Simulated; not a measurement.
# HgI2: frozen-core PAW against all-electron methods

```
CELL_PARAMETERS angstrom
0.00000 3.87162 3.87162
3.87162 0.00000 3.87162
3.87162 3.87162 0.00000
ATOMIC_POSITIONS crystal
Hg 0.00000 0.00000 0.00000
I 0.25000 0.25000 0.25000
I 0.75000 0.75000 0.75000
```

Atoms are numbered in the order listed.

The structure comes from a relaxation in the same program, started in the fluorite type, and has space group Fm-3m. Whether it is a known phase or the ground state wasn't checked.

Spin–orbit coupling is left out, though it moves levels of the heavy atoms by tenths of an eV or more.

Methods: DFT, PBE, PAW with the program's default frozen-core files, scalar-relativistic; DFT, PBE, all-electron LAPW, scalar-relativistic.

For PAW: a Γ-centred 11×11×11 k mesh, Fermi–Dirac smearing of 0.08 eV, cutoff 420 eV, no spin polarisation. LAPW targets a basis error of 1 meV/atom. The runs share mesh, smearing and spin set-up. Plane-wave (PAW) pressures include the program's estimate of the Pulay term.

Stress and pressure are positive in compression.

Levels count from the Fermi level.

PAW results:

```
                      quantity     PAW
                pressure (GPa)    0.00
highest filled level at U (eV)  -0.053
  lowest empty level at U (eV)   0.316
highest filled level at W (eV)  -0.152
  lowest empty level at W (eV)   0.024
highest filled level at K (eV)  -0.053
  lowest empty level at K (eV)   0.316
```

Question: What does full-potential LAPW give for the same quantities?

Answer: 
| quantity | LAPW |
| --- | --- |
| pressure (GPa) | 0.00 |
| highest filled level at U (eV) | -0.053 |
| lowest empty level at U (eV) | 0.316 |
| highest filled level at W (eV) | -0.152 |
| lowest empty level at W (eV) | 0.024 |
| highest filled level at K (eV) | -0.053 |
| lowest empty level at K (eV) | 0.316 |

Run times: of two timed runs behind this (inputs of 3 atoms), the shorter needed 37 s of wall time and the longer 71 s, on one thread of Arm Neoverse V1. Launch command: `dft run input.yaml --threads 1 --pin off --max-ram 3072MiB --backend cpu --events-out ev --progress --plain --runs-dir out`. The hosts were shared with other jobs. The program was a development build.
